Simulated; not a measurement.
Level of theory: DFT PBE, scalar-relativistic, plane waves, PAW. All cells share a 420 eV cutoff and Γ-centred k meshes spaced about 0.3 Å⁻¹ or finer (0.25 for metals, 2π included). These runs have no spin polarisation.

This relaxed NiGe2O3 cell comes from a structure search over trial cells.

```
CELL_PARAMETERS angstrom
2.82261 0.00000 0.00000
0.00000 3.53484 3.77839
0.00000 -3.53484 3.77839
ATOMIC_POSITIONS crystal
Ni 0.50000 0.79122 0.79122
Ge 0.00000 0.02522 0.02522
Ge 0.50000 0.45819 0.45819
O 0.50000 0.20872 0.20872
O 0.00000 0.33389 0.68277
O 0.00000 0.68277 0.33389
```

Wave vectors count in units of this cell's reciprocal vectors.

Question: Is it a true minimum?

Answer: No. The phonons on a 4×1×1 q mesh of the computed 6-atom cell go imaginary, to 137i cm⁻¹ at q = (-0.50, 0.00, 0.00). (Phonon run: 12×6×6 k mesh, Gaussian smearing of 0.10 eV.) With atoms moved at random and symmetry off, it falls by 201 meV/atom into Cm (No. 8). Conventional cell: a = 10.676 Å, b = 2.879 Å, c = 4.731 Å, β = 94.3°. Around Ni lie 2 O at 2.07–2.15 Å, 2 Ge at 2.39 Å and 2 Ge at 2.56 Å; Ge on its first site is surrounded by 3 O at 1.91–1.94 Å and 2 Ni at 2.39 Å; Ge on its second site is surrounded by 3 O at 1.88–1.93 Å, 2 O at 2.05 Å and 2 Ni at 2.56 Å; O on its first site is surrounded by 3 Ge at 1.93–1.94 Å; 2 more sites not described.

```xyz
6
Lattice="5.3382 -1.4393 0.0000 5.3382 1.4393 0.0000 -0.3516 0.0000 4.7178" Properties=species:S:1:pos:R:3 pbc="T T T"
Ni    8.0880    0.0000    0.6207
Ge    0.8912    0.0000    0.1779
Ge    3.7682    0.0000    2.4793
O     5.1994    0.0000    3.7789
O     8.2585    0.0000    3.3380
O    10.0956    0.0000    1.3996
```

In such compounds of Ni a zero gap at this level may well be an artefact, since no Hubbard U is applied. Spin polarisation was left out, though Ni can carry moments; a magnetic state may lie lower. Phonons of metals hang on the k mesh and the smearing.

Wall-clock times, where recorded: PBE cell relaxation (2 runs, 6 atoms), 1.9 to 5.8 min each on one thread; PBE phonon run, 8.4 min on 3 threads. They ran on Intel Xeon 6975P-C (Granite Rapids). Launch command of the longest: `dft run input.yaml --threads 3 --pin off --max-ram 7680MiB --backend cpu --events-out ev --progress --plain --runs-dir out`. This isn't a like-for-like benchmark. The hosts were shared, so the times are rough. The program was a development build.
